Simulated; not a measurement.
Calculated field gradients at the nuclei for Al₅C₃N

The cell is a COD entry, ions relaxed with PBE at fixed cell.

Space group P6_3mc (No. 186); a = 3.2810, c = 21.6700 Å, γ = 120.00°.

```
site  Wyckoff  site symmetry       x       y       z
 Al1       2a            3m.  0.0000  0.0000  0.1591
 Al3       2b            3m.  0.3333  0.6667  0.2626
 Al5       2b            3m.  0.3333  0.6667  0.0446
 Al7       2a            3m.  0.0000  0.0000  0.3476
 Al9       2b            3m.  0.3333  0.6667  0.4528
 C11       2a            3m.  0.0000  0.0000  0.0020
 C13       2a            3m.  0.0000  0.0000  0.2489
 C15       2b            3m.  0.3333  0.6667  0.3657
   N       2b            3m.  0.3333  0.6667  0.1297
```

One atom of each set is listed.

The numbers come from a DFT calculation (r2SCAN, plane waves and PAW, scalar-relativistic, 500 eV cutoff, Γ-centred 10×10×2 k-points, Fermi–Dirac smearing 0.02 eV).

Conventions: |V_zz| ≥ |V_yy| ≥ |V_xx|, η = (V_xx − V_yy)/V_zz, C_Q = eQV_zz/h.

Al-27: I = 5/2, Q = 146.6 mb; ¹⁴N: I = 1, Q = 20.44 mb. Quadrupole moments are those of Pyykkö's year-2017 table.

```
site  atoms                               first shell  V_zz (10²¹ V/m²)     η  C_Q (MHz)
 Al1      2              1 C at 1.95 Å, 3 N at 2.00 Å             -2.18  0.00      -7.73
 Al3      2    4 C at 1.92–2.24 Å; also 1 N at 2.88 Å              6.39  0.00       22.7
 Al5      2              1 N at 1.84 Å, 3 C at 2.11 Å             -3.32  0.00      -11.8
 Al7      2    4 C at 1.93–2.14 Å; also 1 C at 3.35 Å              4.15  0.00       14.7
 Al9      2                        4 C at 1.89–2.17 Å             -4.72  0.00      -16.7
 C11      2                       6 Al at 2.11–2.17 Å             -0.48  0.00          –
 C13      2                       5 Al at 1.92–2.14 Å              1.30  0.00          –
 C15      2                       5 Al at 1.89–2.24 Å              1.47  0.00          –
   N      2  4 Al at 1.84–2.00 Å; also 1 Al at 2.88 Å             -0.98  0.00     -0.485
```

An axis of threefold or higher order runs through Al1, Al3, Al5, Al7, Al9 and C11 and others, so V_zz lies along it and η is zero.

C has no stable isotope with a ground-state quadrupole moment in the table, so no C_Q is given.

With these PAW files V_zz is typically within 2 to 3 % of all-electron values, but misses above 10 % occur on Al. The database positions were far from equilibrium, so the relaxed structure may not be the compound's real one.

Time and hardware: the run behind this (18 atoms in its input) needed 46 s (wall time) on one thread of Intel Xeon 6975P-C (Granite Rapids). Command: `dft run input.yaml --threads 1 --pin off --max-ram 2560MiB --backend cpu --events-out ev --progress --plain --runs-dir out`. The host was shared, so the time is rough. The program was a development build.
